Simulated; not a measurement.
This run works on a generated trial structure, not on a known crystal.

Input and command of a plane-wave DFT calculation:

```yaml
crystal:
  lattice:
    - [6.5068698105, -3.3834906965, -0.1019363167]
    - [6.5068698105, 3.3834906965, -0.1019363167]
    - [-3.4519390581, 0.0, 5.9013152373]
  atoms:
    - { symbol: Ge, position: [1.0000632931, -6.32931e-05, 0.0] }
    - { symbol: Br, position: [0.9254241828, 0.3219043592, 0.929567731] }
    - { symbol: Br, position: [0.6780956408, 0.0745758172, 0.070432269] }
    - { symbol: Br, position: [0.3173394771, 0.9209225639, 0.3175373912] }
    - { symbol: Br, position: [0.0790774361, 0.6826605229, 0.6824626088] }
basis:
  ecutwfc: 420
kpoints:
  mp_grid: { grid: [4, 4, 4] }
hamiltonian:
  xc: pbe
scf:
  occupations: { method: gaussian, width: 0.02 }
output:
  forces: true
  stress: true
  eigenvalues: true
  write_density: true
  write_potential: true
  elf: true
  volumetric_format: npy
relax:
  adjacent_minimum: "off"
  f_tol: 0.01
  max_steps: 30
  cell: { stress_tol: 0.1, fix: [volume] }
```

```bash
dft run input.yaml --threads 1 --pin off --max-ram 2560MiB --backend cpu --events-out ev --progress --plain --runs-dir out
```

Processor: Intel(R) Xeon(R) Processor @ 2.70GHz, 1 thread, on a host shared with other jobs.

Q: Estimate time, memory and problem size.

A: About 75 s, peak memory 0.53 GiB. It solves 26 bands at 24 k points (after reduction by symmetry) with about 5053 plane waves, in 23 SCF iterations over 4 ionic steps.
